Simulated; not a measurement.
**TiSeTe: the cell at several levels of theory**

An exercise on one series of results from a longer session: the logs are not shown, and one member is left open.

Program: an electronic-structure code. PAW datasets, plane waves, zero pressure. The structure was generated, not taken from experiment, and needn't be the ground state; spin polarisation is off.

### Starting point

In-plane lattice: a = 3.831 Å, b = 3.831 Å, γ = 120.0°; thickness between the outer nuclei 3.74 Å. Near Ti stand 3 Se at 2.90 Å and 3 Te at 2.90 Å; near Se stand 3 Ti at 2.90 Å; near Te stand 3 Ti at 2.90 Å.

As a file:

```
CELL_PARAMETERS angstrom
3.83121 0.00000 0.00000
-1.91561 3.31793 0.00000
0.00000 0.00000 18.00000
ATOMIC_POSITIONS crystal
Ti 0.33333 0.66667 0.50000
Se 0.66667 0.33333 0.60391
Te 0.66667 0.33333 0.39609
```
The sheet repeats along a and b alone.

Set-up of the first run:

input.yaml

```yaml
crystal:
  lattice:
    - [3.831214715, 0.0, 0.0]
    - [-1.9156073575, 3.3179292705, 0.0]
    - [0.0, 0.0, 18.0]
  atoms:
    - { symbol: Ti, position: [0.3333333333, 0.6666666667, 0.5] }
    - { symbol: Se, position: [0.6666666667, 0.3333333333, 0.6039087106] }
    - { symbol: Te, position: [0.6666666667, 0.3333333333, 0.3960912894] }
  periodic: [true, true, false]
kpoints:
  mp_grid: { grid: [12, 12, 1] }
hamiltonian:
  xc: pbe
scf:
  occupations: { method: fermi_dirac, width: 0.02 }
relax:
  f_tol: 0.005
  cell: {}
output:
  write_density: true
  write_potential: true
  elf: true
  volumetric_format: npy
```

Command:

```bash
dft run input.yaml --threads 4 --pin off --max-ram 5529MiB --backend cpu --events-out ev --progress --plain --runs-dir out
```

Among the steps run: Relaxing with PBE; Relaxation with r2SCAN; Relaxing with PBEsol; LDA: cell and atoms; Relaxation with HSE06.

One table of the session follows, with a row left open; its other results are not shown here.

| level | a (Å) | area (Å²/atom) |
| --- | --- | --- |
| PBE | 3.624 | 3.790 |
| r2SCAN | ? | ? |
| PBEsol | 3.547 | 3.632 |
| LDA | 3.506 | 3.548 |
| HSE06 | 3.621 | 3.786 |

**Question.** Estimate the row for r2SCAN.

The run gave: a (Å): 3.632; area (Å²/atom): 3.808. In the column «a (Å)» it is the highest.

In words: From the start to the first minimum the area moved by -10.5 %. The area runs from LDA (least) to r2SCAN (most), a spread of 7.3 %, or 3.6 % in length if all axes shared it alike. LDA's area lies 6.4 % below PBE's. The meshes differ: PBE 12×12×1, r2SCAN 12×12×1, PBEsol 12×12×1, LDA 12×12×1, HSE06 6×6×1.

To keep in mind: Warnings in the runs' records: slab cell height set, xc potential rough in thin density.

Wall times with 3 atoms in the input: PBEsol relaxation, 6.8 s; LDA relaxation, 7.6 s; PBE relaxation, 12 s; r2SCAN relaxation, 18 s; HSE06 relaxation, 3 min. They ran on 4 threads of AMD EPYC 9R45 (Zen 5). Each time covers all that its run computed. The hosts were shared, so the times are rough. The program was a development build.
